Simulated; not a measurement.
Theory: DFT PBE, scalar-relativistic, plane waves, PAW. All cells share a 420 eV cutoff and Γ-centred k meshes spaced at most about 0.3 Å⁻¹ (about 0.25 or finer for metals, 2π included). No spin polarisation.

These are static total energies at zero pressure.

Two forms of Si₃Sn₄ were relaxed alike.

A.

Space group C2 (No. 5). a = 6.975 Å, b = 4.199 Å, c = 12.281 Å, α = 90.00°, β = 91.70°, γ = 90.00°
| atom | site | symmetry | x | y | z |
| --- | --- | --- | --- | --- | --- |
| Si | 4c | 1 | 0.3592 | 0.6548 | 0.2143 |
| Si | 2b | 2 | 0.5000 | 0.2642 | 0.5000 |
| Sn | 4c | 1 | 0.6527 | 0.7907 | 0.3763 |
| Sn | 4c | 1 | 0.4888 | 0.1631 | 0.8815 |

B.

Space group P-43m (No. 215). a = 5.908 Å, b = 5.908 Å, c = 5.908 Å, α = 90.00°, β = 90.00°, γ = 90.00°
| atom | site | symmetry | x | y | z |
| --- | --- | --- | --- | --- | --- |
| Si | 3d | -42.m | 0.0000 | 0.5000 | 0.0000 |
| Sn | 4e | .3m | 0.7351 | 0.7351 | 0.2649 |

**Question.** Which is lower in energy, and by how much?

**Answer.** A is lower, by 57 meV/atom. A has space group C2 (No. 5), 25.7 Å³/atom and no gap on its mesh; B has space group P-43m (No. 215), 29.5 Å³/atom and no gap. Counting Si atoms around Sn (those within 1.25 times the shortest such distance or 1.15 times the sum of covalent radii; a slash parts the counts of unlike sites), A has Sn 3/5 and B has Sn 3. The denser one is the lower, and pressure would at first widen the difference. Even the lower one lies +0.28 eV/atom against the reference forms of the elements (uncorrected), so neither is stable at this level. Origin: A, invented, then shaken at random and relaxed again; B, invented.

Cells relaxed within their symmetry can be saddle points.
